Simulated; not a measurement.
Notes on Cs₂Pt₃Se₄

```yaml
crystal:
  lattice:
    - [-5.59104, 0.00000, 3.28975]
    - [5.59104, 0.00000, 3.28975]
    - [0.00000, 7.00167, 3.28975]
  atoms:
    - { symbol: Pt, position: [0.00000, 0.00000, 0.00000] }
    - { symbol: Se, position: [0.71900, 0.04900, 0.23200] }
    - { symbol: Se, position: [0.28100, 0.95100, 0.76800] }
    - { symbol: Se, position: [0.95100, 0.28100, 0.76800] }
    - { symbol: Se, position: [0.04900, 0.71900, 0.23200] }
    - { symbol: Pt, position: [0.00000, 0.50000, 0.00000] }
    - { symbol: Pt, position: [0.50000, 0.00000, 0.00000] }
    - { symbol: Cs, position: [0.65800, 0.65800, 0.68400] }
    - { symbol: Cs, position: [0.34200, 0.34200, 0.31600] }
```

Single point with PBE, no spin polarisation. Cutoff 420 eV, PAW datasets, 5×5×5 Γ-centred k mesh, fermi-dirac filling (width 0.1 eV).

Formation energy: -0.69 eV an atom against the elements' usual phases (free molecules for gases, crystals otherwise, with no correction for O₂ or N₂), so it is bound against them; other compounds may still compete. Relaxing would lower it.
Contacts: Pt–Se at 2.46 Å: least valence density 0.61 e/Å³ and ELF 0.45 there. Cs–Se at 3.66 Å: least valence density 0.07 e/Å³ and ELF 0.06 there, a closed-shell (ionic or weak) contact. Cs–Pt at 3.93 Å: least valence density 0.05 e/Å³ and ELF 0.04 there. Both are smooth PAW fields, read partly inside the augmentation spheres.
Electronic structure: The gap is 1.11 eV, indirect (the least direct gap found is 1.29 eV). A semilocal functional usually gives too small a gap.
Band edges: Within 0.7 eV of the edges, the states project mainly on Pt d (63 %) and Se p (32 %) below the gap and on Se p (53 %) and Pt d (34 %) above it.

Origin: a known structure type with other elements, at an estimated volume, so it need not be a known compound. Caveats: no spin-orbit coupling, which can shift this gap by tenths of an eV.

Cost: the run behind this (9 atoms in its input) took 2.4 min on one thread (processor not recorded). The program was a development build.
